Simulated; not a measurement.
**Run, AlAgO₂**

Input file of the program:

```yaml
crystal:
  lattice:
    - [1.524636, 2.640746, 0.0]
    - [-1.524636, 2.640746, 0.0]
    - [0.0, -1.760497, 5.855696]
  atoms:
    - { symbol: Ag, position: [0.0, 0.0, 0.0] }
    - { symbol: O, position: [0.11, 0.11, 0.33] }
    - { symbol: O, position: [0.89, 0.89, 0.67] }
    - { symbol: Al, position: [0.5, 0.5, 0.5] }
  symmetry: { tolerance: 0.0003 }
kpoints:
  mp_grid: { grid: [10, 10, 10], shift: [0, 0, 0] }
  band_path:
    path:
      - [0.0, 0.0, 0.0]
      - [0.0, 0.0, 0.5]
      - [0.31826856, -0.31826856, 0.5]
      - [0.31826856, -0.36346288, 0.18173144]
      - [0.5, 0.0, 0.0]
      - [0.0, 0.0, 0.0]
      - [0.34086572, -0.34086572, 0.0]
      - [0.31826856, -0.34086572, 0.34086572]
      - [0.0, -0.5, 0.5]
      - [0.0, 0.0, 0.0]
    npoints: 6
magnetization:
  spin_polarized: false
scf:
  occupations: { method: methfessel_paxton, width: 0.0111 }
  lower_state_search: "off"
  max_iter: 200
hamiltonian:
  pseudopotentials: { kind: paw }
  xc: r2scan
basis:
  ecutwfc: 500
  fft_grid_basis: typed
output:
  forces: true
  stress: true
  eigenvalues: true
  bader: true
  populations: true
  elf: true
  write_potential: true
  volumetric_format: npy
  dos:
    e_range: [-12, 8]
    de: 0.05
    projected: { site_lists: { Ag: [Ag], Al: [Al], O: [O] } }
checkpoint:
  read: saved_state
```

The run starts from an earlier solution of this cell. 

Parts of the output:

```
Pseudopotentials: kind: paw
Pseudopotential: Ag, paw, valence charge 19, recommended cutoff 500 eV (meta_gga), Ag.paw
Pseudopotential: O, paw, valence charge 6, recommended cutoff 500 eV (meta_gga), O.paw
Pseudopotential: Al, paw, valence charge 3, recommended cutoff 500 eV (meta_gga), Al.paw
Functional definition: r2SCAN
  exchange = r2scan_x(k0 = k0, k1 = k1, a1 = a1)
  correlation = r2scan_c
Crystal: 4 atoms, lattice volume = 47.152 Å³
Basis set: ecut = 500 eV, 1221 PW (Γ), exchange–correlation on 96×96×180 points (64 copies of the dense FFT grid, shifted against one another)
Bands: 21, of which v1, the nominal top of the filled ones, is band 17 counted from 1 (16 counted from 0)
Symmetry: 12 space group operations
Space group: R-3m (ITA 166), of the structure as read, at distance tolerance 1.1e-3 Å
k-points: 116 of 1000
Initial density: read from a saved state, or passed on in memory by an earlier SCF of this step, an earlier step, the calling program or the single point that the run made first
Functional: x = r2scan, c = r2scan; τ floored in thin density (d = 2e-4 eV/Å³)
Free energy (F): -9284.2400 eV
Harris-Foulkes:  -9284.2400 eV  (|F-HF|=2.10e-7)
Internal energy: -9284.2400 eV  (E = F + TS)
E sigma→0 (E₀):  -9284.2400 eV
Fermi energy:    11.5085 eV
--- Per-component energies (eV) ---
  E_band       = -338.6593
  E_kinetic    = 908.9088
  E_local      = -3824.4332  (includes V_loc(G=0)·N_el)
  E_nonlocal   = 184.4776
  E_hartree    = 1685.3759
  E_xc         = -363.3552
  E_vxc        = -507.7684  (∫ρ·V_xc dr)
  E_paw        = -4715.4816  (= ΣΔE_a)
  E_vpaw       = -504.6868  (= ΣTr[D̂ρ^β])
  E_aug_tail   = 0.0022  (compensation charges beyond the density's cutoff)
  E_vtau       = 34.0992  (kinetic-family band-sum trace: ∫τ·v_τ [+ j·A + Jᵃ·Aᵃ] dr)
  E_ewald      = -3159.1012
  E_core_change = -0.6333  (= ΣΔE_core)
  E_smearing   =  0.0000  (= −TS)
--- Forces (eV/Å), atoms counted from 1 ---
  atom   1  Ag     0.0000     0.0000     0.0000
  atom   2  O      0.0000     0.0000     3.8737
  atom   3  O      0.0000     0.0000    -3.8737
  atom   4  Al     0.0000     0.0000     0.0000
--- Stress (GPa, compression-positive) ---
      -19.5647       0.0000       0.0000
        0.0000     -19.5647       0.0000
        0.0000       0.0000      25.4930
  P = ⅓ Tr σ = -4.5454 GPa (-45.454 kbar)
--- Löwdin populations: 4 sites ---
  site symbol       q [e]
     0     Ag     18.3933
     1      O      6.8416
     2      O      6.8416
     3     Al      1.7679
  spilling = 0.0046 (of n_electrons = 34.0000)
--- Bader charges: 4 sites ---
  site symbol  charge [e]  shift [e]
     0     Ag      0.5239     0.0037
     1      O     -1.5440     0.0013
     2      O     -1.5440     0.0013
     3     Al      2.5640     0.0012
```

Absolute energies hang on the potentials; compare differences alone.

Origin: a known structure type with other elements, at an estimated volume, so it need not be a known compound. Caveats: atoms or cell far from equilibrium.

Time and hardware: the run behind this (4 atoms in its input) took 48 s on one thread (processor not recorded). The program was a development build.
